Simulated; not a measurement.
Which arrangement of a defect in spinel ZnGa2O4 is lowest?

Calculated with an electronic-structure code (density functional theory, PAW, plane waves); no spin–orbit coupling unless a column names it. Supercell Zn8Cu2O32Ga14, charge 0, a = 8.340 Å, b = 8.340 Å, c = 8.340 Å, α = 90.00°, β = 90.00°, γ = 90.00°, the single k point (¼, ¼, ¼) without its symmetry partners. All starts hold the same atoms, so total energies compare directly. Each was relaxed with PBEsol in a fixed cell; other functionals are single points on PBEsol atoms.

Starts (places in fractions of the cell):
- start 1: Cu started on a Ga site and Cu started on a Ga site, 5.90 Å apart on the ideal sites at (0.500, 0.500, 0.500; 0.500, 0.000, 0.000)
- start 2: Cu started on a Ga site and Cu started on a Ga site, 5.11 Å apart on the ideal sites at (0.500, 0.500, 0.500; 0.750, 0.250, 0.000)
- start 3: Cu started on a Ga site and Cu started on a Ga site, 2.95 Å apart on the ideal sites at (0.500, 0.500, 0.500; 0.250, 0.250, 0.500)

Question: Which start is likely to end lowest, and by about how much?

Answer: PBEsol: start 3, by 0.02 eV over the next; r²SCAN: start 3, by 0.02 eV over the next.

```tsv
start	PBEsol energy above the lowest (eV)	r²SCAN energy above the lowest (eV)	moment (μB; PBEsol, r²SCAN)	nearest atoms at the end (Å)
start 1	0.05	0.04	4.0; 4.0	O 2.00, O 2.00, O 2.00, O 2.01
start 2	0.02	0.02	4.0; 4.0	O 2.00, O 2.00, O 2.00, O 2.00
start 3	0.00	0.00	4.0; 4.0	O 1.99, O 1.99, O 2.00, O 2.00
```

The functionals agree on the lowest. The two lowest structures lie within 0.02 eV by r²SCAN, inside the errors of such a cell. By r²SCAN, against the pair started farthest apart (start 1), the nearest (start 3) lies 0.04 eV lower; the far pair isn't yet free of its partner and images.

Nearest atoms count from the first placed atom, else from the first vacant site. Each end is a point of small forces, not tested as a minimum, and a lower structure may exist that no start reached.

Wall-clock times with 56 atoms in the input: r2SCAN single point (3 runs), 4.2 to 5.1 s each on one NVIDIA GB200 GPU, with 8 threads; PBEsol relaxation (3 runs), 3.7 to 6.3 s each on one NVIDIA GB200 or GB300 GPU, with 8 threads. They ran on one NVIDIA GB200 or GB300 GPU, with 8 threads of Arm Neoverse V2. Launch command of the longest: `dft run in.yaml --threads 8 --pin off --max-ram 118750MiB --runs-dir r --events-out ev --progress --plain --backend cuda --devices 0,`. The times give a sense of scale, and aren't a controlled comparison. The hosts were shared, so the times are rough. The program was a development build.
